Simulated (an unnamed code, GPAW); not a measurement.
# Zn$_{2}$SeS with PBE in single-zeta orbitals from a Python script

These are simulated results from GPAW 26.7.0, not measurements. The cell was built from a prototype and was relaxed with r2SCAN in plane waves (unnamed code). It may be hypothetical. All runs are without spin polarisation.

It is trigonal, R3m (No. 160); conventional cell a = 3.908 Å, c = 19.162 Å, 21.12 Å³ an atom. Around S lie 4 Zn at 2.33–2.37 Å; around Se lie 4 Zn at 2.42–2.45 Å; around Zn lie 3 S at 2.37 Å and 1 Se at 2.45 Å; around Zn lie 1 S at 2.33 Å and 3 Se at 2.42 Å.

The basis is minimal: single zeta, one radial function for each shell that the log's basis lists. It describes the filled bands fairly and the empty ones poorly.

run.py reads:

```python
import json
from ase import Atoms
from gpaw import GPAW, PW, FermiDirac

atoms = Atoms(['S', 'Se', 'Zn', 'Zn'],
              cell=[[1.95392193, 1.12809735, 6.38726688], [-1.95392193, 1.12809735, 6.38726688], [0.0, -2.2561947, 6.38726688]],
              scaled_positions=[[-0.000389889, -0.000389889, -0.000389889], [0.500558593, 0.500558593, 0.500558593], [0.628605363, 0.628605363, 0.628605363], [0.121225933, 0.121225933, 0.121225933]],
              pbc=True)
calc = GPAW(mode='lcao', basis='sz(dzp)', h=0.2, xc='PBE', kpts={'size': (6, 6, 6), 'gamma': True},
            occupations=FermiDirac(0.02), maxiter=100, legacy_gpaw=True, txt='gpaw.txt')
atoms.calc = calc
res = {'energy': atoms.get_potential_energy(force_consistent=True)}
res['electrons'] = calc.get_number_of_electrons()
res['k'] = calc.get_ibz_k_points().tolist()
res['levels'] = [calc.get_eigenvalues(kpt=i).tolist() for i in range(len(res['k']))]
points = [[0.0, 0.0, 0.0], [-0.5, -0.5, -0.5], [-0.5, -0.187462, -0.812538], [-0.187462, 0.187462, -0.5], [0.0, 0.0, -0.5], [0.0, 0.343731, -0.343731], [-0.343731, 0.0, -0.656269], [-0.5, 0.0, -0.5]]
bands = calc.fixed_density(kpts=points, symmetry='off', txt='bands.txt')
res['points'] = [bands.get_eigenvalues(kpt=i).tolist() for i in range(len(points))]
json.dump(res, open('results.json', 'w'))
print('free energy (eV):', round(res['energy'], 5))
```

Command: `python run.py`.

The log gpaw.txt, trimmed of paths, versions and times, then the last line on the terminal. An iter line gives the energy in eV and the logarithms of the changes of orbitals (plane waves alone) and density (c: converged):

```
___ ___ ___ _ _ _
 |   |   |_  | | | |

 | | | | | . | | | |

 |__ |  _|___|_____|  26.7.0
 |___|_|

Input parameters:
  basis: sz(dzp)
  h: 0.2
  kpts: {gamma: True,
         size: (6, 6, 6)}
  maxiter: 100
  mode: lcao
  occupations: {fixmagmom: False,
                name: fermi-dirac,
                width: 0.02}
  xc: PBE

System changes: positions, numbers, cell, pbc, initial_charges, initial_magmoms

Initialize ...

species:
  S:
    name:    Sulfur
    Z:       16.0
    valence: 6
    core:    10
    charge:  0.0  # [|e|]
    compensation charges:
      type: gauss
      rc: 0.24  # [Å]
      lmax: 2
    cutoffs:
      filter: 1.77  # [Å]
      core: 1.66  # [Å]
    projectors
    | kind |    occ | energy [eV] | rcut [Å] |

    |------|--------|-------------|----------|

    |   3s |  2.000 |     -17.254 |    0.974 |

    |   3p |  4.000 |      -7.008 |    0.979 |

    |    s |        |       9.957 |    0.974 |

    |    p |        |      20.203 |    0.979 |

    |    d |        |       0.000 |    0.900 |

    LCAO basis set for S:
      Name: sz(dzp)
      Number of radial functions: 2
      Number of spherical harmonics: 4
        l=0, rc=5.5156 Bohr: 3s-sz confined orbital
        l=1, rc=6.9375 Bohr: 3p-sz confined orbital
      Number of RI-basis functions 0

  Se:
    name:    Selenium
    Z:       34.0
    valence: 6
    core:    28
    charge:  0.0  # [|e|]
    compensation charges:
      type: gauss
      rc: 0.27  # [Å]
      lmax: 2
    cutoffs:
      filter: 1.77  # [Å]
      core: 2.67  # [Å]
    projectors
    | kind |    occ | energy [eV] | rcut [Å] |

    |------|--------|-------------|----------|

    |   4s |  2.000 |     -17.277 |    0.847 |

    |   4p |  4.000 |      -6.512 |    1.005 |

    |    s |        |       9.935 |    0.847 |

    |    p |        |      20.699 |    1.005 |

    |    d |        |       0.000 |    0.847 |

    LCAO basis set for Se:
      Name: sz(dzp)
      Number of radial functions: 2
      Number of spherical harmonics: 4
        l=0, rc=5.7344 Bohr: 4s-sz confined orbital
        l=1, rc=7.2656 Bohr: 4p-sz confined orbital
      Number of RI-basis functions 0

  Zn:
    name:    Zinc
    Z:       30.0
    valence: 12
    core:    18
    charge:  0.0  # [|e|]
    compensation charges:
      type: gauss
      rc: 0.37  # [Å]
      lmax: 2
    cutoffs:
      filter: 2.14  # [Å]
      core: 2.28  # [Å]
    projectors
    | kind |    occ | energy [eV] | rcut [Å] |

    |------|--------|-------------|----------|

    |   4s |  2.000 |      -5.977 |    1.286 |

    |   4p |  0.000 |      -1.117 |    1.270 |

    |   3d | 10.000 |     -10.142 |    1.180 |

    |    s |        |      21.234 |    1.286 |

    |    p |        |      26.095 |    1.270 |

    |    d |        |      17.070 |    1.180 |

    LCAO basis set for Zn:
      Name: sz(dzp)
      Number of radial functions: 3
      Number of spherical harmonics: 9
        l=0, rc=8.1562 Bohr: 4s-sz confined orbital
        l=1, rc=12.4062 Bohr: 4p-sz confined orbital
        l=2, rc=4.3594 Bohr: 3d-sz confined orbital
      Number of RI-basis functions 0

Reference energy: -174683.805334  # eV

Spin-paired calculation

Convergence criteria:
 Maximum [total energy] change in last 3 cyles: 0.0005 eV / valence electron
 Maximum integral of absolute [dens]ity change: 0.0001 electrons / valence electron
 Maximum integral of absolute [eigenst]ate change: 4e-08 eV^2 / valence electron
 Maximum number of scf [iter]ations: 100
 (Square brackets indicate name in SCF output, whereas a 'c' in
 the SCF output indicates the quantity has converged.)

Symmetries present (total): 2

  ( 1  0  0)  ( 0  1  0)
  ( 0  1  0)  ( 1  0  0)
  ( 0  0  1)  ( 0  0  1)

216 k-points: 6 x 6 x 6 Monkhorst-Pack grid + [1/12,1/12,1/12]
68 k-points in the irreducible part of the Brillouin zone
       k-points in crystal coordinates                weights
   0:     0.00000000    0.00000000    0.00000000          1/216
   1:     0.00000000    0.00000000    0.16666667          2/216
   2:     0.00000000    0.00000000    0.33333333          2/216
   3:     0.00000000    0.00000000    0.50000000          1/216
   4:     0.16666667   -0.16666667    0.00000000          2/216
   5:     0.16666667   -0.16666667    0.16666667          4/216
   6:     0.16666667   -0.16666667    0.33333333          4/216
   7:     0.16666667   -0.16666667    0.50000000          2/216
   8:     0.16666667    0.00000000   -0.33333333          4/216
   9:     0.16666667    0.00000000   -0.16666667          4/216
          ...
  67:     0.50000000    0.50000000    0.50000000          1/216

Wave functions: LCAO
  Diagonalizer: Serial LAPACK
  Atomic Correction: dense with blas
  Data-type: complex

Occupation numbers: Fermi-Dirac:
  width: 0.0200  # eV

Eigensolver
   LCAO using direct dense diagonalizer

Densities:
  Coarse grid: 16*16*16 grid
  Fine grid: 32*32*32 grid
  Total Charge: 0.000000

Density mixing:
  Method: separate
  Backend: msr1
  Linear mixing parameter: 0.05
  old densities: 10
  Width of damping distribution: 1.1
  Damping of long wavelength oscillations: 20

Hamiltonian:
  XC and Coulomb potentials evaluated on a 32*32*32 grid
  Using the PBE Exchange-Correlation functional
  Interpolation: tri-quintic (5. degree polynomial)
  Poisson solver: FastPoissonSolver using
    Stencil: 12*3+1=37 point O(h^6) finite-difference Laplacian
    FFT axes: [np.int64(0), np.int64(1), np.int64(2)]
    FST axes: []

XC parameters: PBE with 2 nearest neighbor stencil

Total number of cores used: 1

Number of atoms: 4
Number of atomic orbitals: 26
Number of bands in calculation: 26
Number of valence electrons: 36
Bands to converge: occupied
Positions:
   0 S      0.000000   -0.000000   -0.007471    ( 0.0000,  0.0000,  0.0000)
   1 Se     0.000000   -0.000000    9.591604    ( 0.0000,  0.0000,  0.0000)
   2 Zn     0.000000    0.000000   12.045211    ( 0.0000,  0.0000,  0.0000)
   3 Zn     0.000000   -0.000000    2.322907    ( 0.0000,  0.0000,  0.0000)

Unit cell:
           periodic     x           y           z      points  spacing
  1. axis:    yes    1.953922    1.128097    6.387267    16     0.2083
  2. axis:    yes   -1.953922    1.128097    6.387267    16     0.2083
  3. axis:    yes    0.000000   -2.256195    6.387267    16     0.2083

  Lengths:   6.774038   6.774038   6.774038
  Angles:   33.529493  33.529493  33.529493

Effective grid spacing dv^(1/3) = 0.2742

iter:   1    -7.150022        c
iter:   2    -7.132842        c -1.30
iter:   3    -7.044809        c -1.32
iter:   4    -7.042761        c -2.16
iter:   5    -7.042434c       c -2.95
iter:   6    -7.042422c       c -3.70
iter:   7    -7.042419c       c -4.02c

Converged after 7 iterations.

Energy contributions relative to reference atoms: (reference = -174683.805334)

Kinetic:        +58.205064
Potential:      -49.084300
External:        +0.000000
XC:             -19.336321
Entropy (-ST):   -0.000000
Local:           +3.173138
SIC:             +0.000000
--------------------------
Free energy:     -7.042419
Extrapolated:    -7.042419

Showing only first 2 kpts
 Kpt  Band  Eigenvalues  Occupancy
  0    16      4.17371    2.00000
  0    17      4.17373    2.00000
  0    18      5.60979    0.00000
  0    19      7.48836    0.00000

  1    16      3.51662    2.00000
  1    17      3.74060    2.00000
  1    18      6.97957    0.00000
  1    19      8.68382    0.00000

Fermi level: 4.97481

Gap: 1.436 eV
Transition (v -> c):
  (s=0, k=0, n=17, [0.00, 0.00, 0.00]) -> (s=0, k=0, n=18, [0.00, 0.00, 0.00])
No difference between direct/indirect transitions

free energy (eV): -7.04242
```

The gap in the log is over the mesh alone; results.json adds the listed points. PBE in single-zeta orbitals gives a gap of 1.44 eV. On the same cell, plane-wave PBE (unnamed code, 8×8×8 k points and the special points) gives a gap of 1.48 eV and r2SCAN a gap of 2.04 eV; on shared hosts these took about 20 and 48 core-seconds on the 4-atom cell. Semilocal gaps usually lie below measured ones.

The runs are scalar-relativistic, without spin-orbit coupling.
